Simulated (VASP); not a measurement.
# A VASP 6.6.1 single-point calculation on CsH

INCAR

```
SIGMA = 0.02
ENCUT = 520
NELM = 86
IBRION = -1
ISIF = 2
LREAL = .FALSE.
LWAVE = .FALSE.
NBANDS = 5
PREC = Accurate
NSW = 0
LASPH = .TRUE.
GGA = PE
LCHARG = .FALSE.
ISMEAR = -1
EDIFF = 1E-7
```

KPOINTS

```
KPOINTS created by Atomic Simulation Environment
0
Gamma
6 6 6
0 0 0
```

POSCAR

```
Cs H
 1.0000000000000000
     3.7787657201000000    0.0880760037000000    0.0880760037000000
     0.0880760037000000    3.7787657201000000    0.0880760037000000
     0.0880760037000000    0.0880760037000000    3.7787657201000000
 Cs  H
   1   1
Cartesian
  0.0000000000000000  0.0000000000000000  0.0000000000000000
  1.9774588637499997  1.9774588637499997  1.9774588637499997
```

The recommended PBE PAW datasets give the neutral cell 10 valence electrons.

Command

```
mpirun -np 1 vasp_std
```

OSZICAR

```
N       E                     dE             d eps       ncg     rms          rms(c)
DAV:   1     0.664772776544E+02    0.66477E+02   -0.42379E+03   320   0.168E+03
DAV:   2    -0.131250192143E+01   -0.67790E+02   -0.67790E+02   525   0.234E+02
DAV:   3    -0.516591086780E+01   -0.38534E+01   -0.38534E+01   320   0.709E+01
DAV:   4    -0.519923136289E+01   -0.33320E-01   -0.33320E-01   320   0.828E+00
DAV:   5    -0.519967321126E+01   -0.44185E-03   -0.44185E-03   320   0.876E-01    0.354E+00
DAV:   6    -0.456058226557E+01    0.63909E+00   -0.10110E+00   320   0.699E+00    0.144E+00
DAV:   7    -0.442477058694E+01    0.13581E+00   -0.91448E-01   335   0.596E+00    0.570E-01
DAV:   8    -0.443495310854E+01   -0.10183E-01   -0.43340E-02   320   0.178E+00    0.188E-01
DAV:   9    -0.443256222498E+01    0.23909E-02   -0.13974E-02   320   0.929E-01    0.306E-02
DAV:  10    -0.443263706528E+01   -0.74840E-04   -0.77238E-04   325   0.213E-01    0.221E-02
DAV:  11    -0.443264399215E+01   -0.69269E-05   -0.28902E-05   320   0.753E-02    0.339E-03
DAV:  12    -0.443264443410E+01   -0.44194E-06   -0.22605E-06   350   0.133E-02    0.311E-03
DAV:  13    -0.443264412133E+01    0.31277E-06   -0.14450E-06   325   0.963E-03    0.617E-04
DAV:  14    -0.443264411478E+01    0.65464E-08   -0.47550E-08   160   0.233E-03
   1 F= -.44326441E+01 E0= -.44326441E+01  d E =-.316105E-10
```

From OUTCAR

```
k-points           NKPTS =     32   k-points in BZ     NKDIM =     32   number of bands    NBANDS=      5

   NELECT =      10.0000    total number of electrons

   dimension x,y,z NGX =    28 NGY =   28 NGZ =   28
   dimension x,y,z NGXF=    56 NGYF=   56 NGZF=   56

  energy-cutoff  :      520.00
  volume of cell :       53.87
      direct lattice vectors                 reciprocal lattice vectors
     3.778765720  0.088076004  0.088076004     0.264917963 -0.006034102 -0.006034102
     0.088076004  3.778765720  0.088076004    -0.006034102  0.264917963 -0.006034102
     0.088076004  0.088076004  3.778765720    -0.006034102 -0.006034102  0.264917963

 k-points in reciprocal lattice and weights: KPOINTS created by Atomic Simulation Env
   0.00000000  0.00000000  0.00000000       0.005
   0.16666667 -0.00000000 -0.00000000       0.028
   0.33333333 -0.00000000 -0.00000000       0.028
   0.50000000 -0.00000000  0.00000000       0.014
   0.16666667  0.16666667 -0.00000000       0.028
   0.33333333  0.16666667 -0.00000000       0.056
   0.50000000  0.16666667 -0.00000000       0.056
  -0.33333333  0.16666667  0.00000000       0.056
   ...

 E-fermi :   1.2063

 k-point     1 :       0.0000    0.0000    0.0000
  band No.  band energies     occupation
      1     -20.9780      2.00000
      2      -7.0093      2.00000
      3      -7.0093      2.00000
      4      -6.9716      2.00000
      5      -1.1717      2.00000

 k-point     2 :       0.1667   -0.0000   -0.0000
  band No.  band energies     occupation
      1     -20.9361      2.00000
      2      -7.4774      2.00000
      3      -6.9688      2.00000
      4      -6.9451      2.00000
      5      -0.7521      2.00000

 k-point     3 :       0.3333   -0.0000   -0.0000
  band No.  band energies     occupation
      1     -20.8498      2.00000
      2      -8.2739      2.00000
      3      -6.8856      2.00000
      4      -6.8661      2.00000
      5       0.0872      2.00000

 k-point     4 :       0.5000   -0.0000    0.0000
  band No.  band energies     occupation
      1     -20.8053      2.00000
      2      -8.6194      2.00000
      3      -6.8428      2.00000
      4      -6.8254      2.00000
      5       0.6234      2.00000

 k-point     5 :       0.1667    0.1667   -0.0000
  band No.  band energies     occupation
      1     -20.8956      2.00000
      2      -7.4589      2.00000
      3      -7.3576      2.00000
      4      -6.9196      2.00000
      5      -0.4893      2.00000

 k-point     6 :       0.3333    0.1667   -0.0000
  band No.  band energies     occupation
      1     -20.8104      2.00000
      2      -8.1929      2.00000
      3      -7.2885      2.00000
      4      -6.8404      2.00000
      5       0.0387      2.00000

 k-point     7 :       0.5000    0.1667   -0.0000
  band No.  band energies     occupation
      1     -20.7657      2.00000
      2      -8.5398      2.00000
      3      -7.2461      2.00000
      4      -6.7979      2.00000
      5       0.3607      2.00000

 k-point     8 :      -0.3333    0.1667    0.0000
  band No.  band energies     occupation
      1     -20.8085      2.00000
      2      -8.2114      2.00000
      3      -7.3180      2.00000
      4      -6.8371      2.00000
      5       0.1640      2.00000

 ...

  Total        0.3210903      0.3210903      0.3210903     -0.0620846     -0.0620846     -0.0620846
  in kB        9.5496010      9.5496010      9.5496010     -1.8464702     -1.8464702     -1.8464702
  external PRESSURE =       9.5496010 kB  Pullay stress =       0.0000000 kB

 POSITION                                       TOTAL-FORCE (eV/Angst)
 -----------------------------------------------------------------------------------
      0.00000      0.00000      0.00000        -0.000000     -0.000000      0.000000
      1.97746      1.97746      1.97746         0.000000      0.000000      0.000000
 -----------------------------------------------------------------------------------
    total drift:                                0.000000      0.000000      0.000000

  FREE ENERGIE OF THE ION-ELECTRON SYSTEM (eV)
  ---------------------------------------------------
  free  energy   TOTEN  =        -4.4326441148 eV

  energy  without entropy=       -4.4326441147  energy(sigma->0) =       -4.43264411
```

It converged. Results: pressure 1.0 GPa.

One setting is odd (too few bands), but here it hardly changes the result.

On sound settings PBE gives a gap of 2.44 eV on its mesh and a pressure of 1.0 GPa for the intended cell. This run's energy (σ→0) differs from it by 0 meV an atom.

The run took about 7.5 s on one core of a shared host (Intel Xeon Platinum 8488C) and held 0.15 GiB at most.
